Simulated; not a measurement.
CoP:

```
Co P
1.0
     2.73911    0.00000    0.00000
     0.00000    2.73911    0.00000
     0.00000    0.00000    2.96042
Co P
1 1
Direct
  0.00000 0.00000 0.00000
  0.50000 0.50000 0.50000
```

The cell was built by a generator and needn't be a form met in nature.

* Program: an electronic-structure code
* Task: relaxation of cell and atoms
* Functional: HSEsol
* Potentials or basis: built-in PAW
* Cutoff: 420 eV (not typed: the program's choice for these potentials)
* k mesh: 5 × 5 × 5
* Occupations: fermi-dirac, width 0.05 eV
* Spin: collinear spin, ferromagnetic start
* Starting moments: [2.0, 0.0] μB

At the start: volume 11.11 Å³/atom.

Task: Where does the relaxation end?

Result: It ends after 8 steps and the volume is 10.48 Å³/atom (-5.6 %); space group P4/mmm (No. 123, to 0.05 Å); moment 0.64 μB per cell.

The path:
```csv
step,energy change (eV),largest force (eV/Å),volume (Å³)
1,0.0000,0.0000,22.21
2,-0.0423,0.0000,21.58
3,-0.0629,0.0000,21.01
4,-0.0632,0.0000,20.97
5,-0.0633,0.0000,20.95
6,-0.0609,0.0000,20.95
7,-0.0609,0.0000,20.96
8,-0.0609,0.0000,20.96
```

Final structure:
```
Co P
1.0
     2.65036    0.00000    0.00000
     0.00000    2.65036    0.00000
     0.00000    0.00000    2.98386
Co P
1 1
Direct
  0.00000 0.00000 0.00000
  0.50000 0.50000 0.50000
```

Caveat: the k mesh is coarse (spacing up to 0.46 Å⁻¹), so the values aren't converged, least of all with exact exchange; the magnetic or orbital state may not be the lowest; the plane-wave basis is chosen anew once the cell has moved, so the energies of steps on either side of that aren't comparable; a cell with one magnetic atom can't hold antiferromagnetic order, which such compounds often take; the PAW data sets come from PBE, with cores solved anew for the run's functional, which leaves a small shift of forces and pressure.

Cost: a run of the HSEsol cell relaxation behind this (2 atoms in its input) took 2.7 min on 2 threads of Arm Neoverse V1, with a peak memory of 0.69 GiB. Command: `dft run input.yaml --threads 2 --pin off --max-ram 5632MiB --backend cpu --events-out ev --progress --plain --runs-dir out`. The host was shared, so the time is rough. The program was a development build.
